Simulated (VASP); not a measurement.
# CrO₂: spin-polarised run without U

CrO₂, P-42_1m (no. 113), 6 atoms in the cell. PBE; PAW potentials Cr_pv, O (PBE set).

Form of DFT+U: none; U: none; Moments started: antiparallel.

## Input

INCAR:
```
SYSTEM = CrO2
PREC = Accurate
ENCUT = 520
EDIFF = 1E-6
NELM = 200
ALGO = Normal
ISMEAR = 0
SIGMA = 0.05
LREAL = .FALSE.
LASPH = .TRUE.
LMAXMIX = 4
LORBIT = 11
LWAVE = .FALSE.
LCHARG = .FALSE.
GGA = PE
ISPIN = 2
MAGMOM = 4 -4 0 0 0 0
ISIF = 2
AMIX = 0.2
BMIX = 1E-4
AMIX_MAG = 0.8
BMIX_MAG = 1E-4
```

KPOINTS:
```
k-points
0
Gamma
  5 5 7
```

POSCAR:
```
CrO2
1.0
    4.4713430006      0.0000000000      0.0000000000
    0.0000000000      4.4713430006      0.0000000000
    0.0000000000      0.0000000000      2.9951760000
Cr O
2 4
Direct
    0.5000000000      0.0000000000      0.7615495000
    0.0000000000      0.5000000000      0.2384505000
    0.7982930000      0.7017070000      0.7463765000
    0.2017070000      0.2982930000      0.7463765000
    0.2982930000      0.7982930000      0.2536235000
    0.7017070000      0.2017070000      0.2536235000
```

Commands:
```
cat potpaw_PBE.64/Cr_pv/POTCAR potpaw_PBE.64/O/POTCAR > POTCAR
mpirun -np 4 vasp_std > vasp.out
```

## Result

- Gap (eV): 0.00
- Largest site moment (muB): 1.81

The moments started antiparallel.

Limits: The cell is the same for all forms and was relaxed for none; one set of starting moments was run, so another spin state or magnetic order may lie lower; functionals without U often close the gap of such magnetic crystals.

VASP 6.6.1 took 22 s on 4 cores (Intel Xeon Platinum 8488C (Sapphire Rapids)), a shared host.
